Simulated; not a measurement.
What DFT gives for K3P

```xyz
8
Lattice="5.7279 0.0000 0.0000 -2.8640 4.9605 0.0000 0.0000 0.0000 10.2360" Properties=species:S:1:pos:R:3 pbc="T T T"
K     0.0000    0.0000    2.5590
K     0.0000    0.0000    7.6770
K    -0.0003    3.3072    5.9768
K     2.8637    1.6534    0.8588
K    -0.0003    3.3072    9.3772
K     2.8640    1.6538    4.2592
P    -0.0003    3.3072    2.5590
P     2.8637    1.6534    7.6770
```

Method: PBE, no spin polarisation; PAW, plane waves to 420 eV, 7×7×4 Γ-centred mesh, fermi-dirac occupations (width 0.1 eV), atoms fixed.

Metal or insulator?

Counting bands on this mesh leaves a gap of 0.23 eV, but it is narrow, so a finer mesh and a narrower smearing would have to settle it.

Which element gives electrons and which takes them?

Bader charges in e: K +0.67, P -2.00. In the mean K gives up most and P takes most.

Is it stable against the elements?

-0.23 eV an atom against the elements' usual phases (free molecules for gases, crystals otherwise, with no correction for O₂ or N₂), so it is bound against them; other compounds may still compete. Relaxing would lower it.

Describe some of the short contacts.

K–P at 3.31 Å: least valence density 0.09 e/Å³ and ELF 0.07 there. K–K at 3.40 Å: least valence density 0.03 e/Å³ and ELF 0.01 there, so no covalent bond. These are pseudo-fields; inside the PAW spheres they differ from the all-electron ones.

Origin: a known structure type with other elements, at an estimated volume, so it need not be a known compound. Caveats: the gap is not wide against the smearing.

The run behind this (8 atoms in its input) took 61 s of wall time on one thread (processor not recorded). The program was a development build.
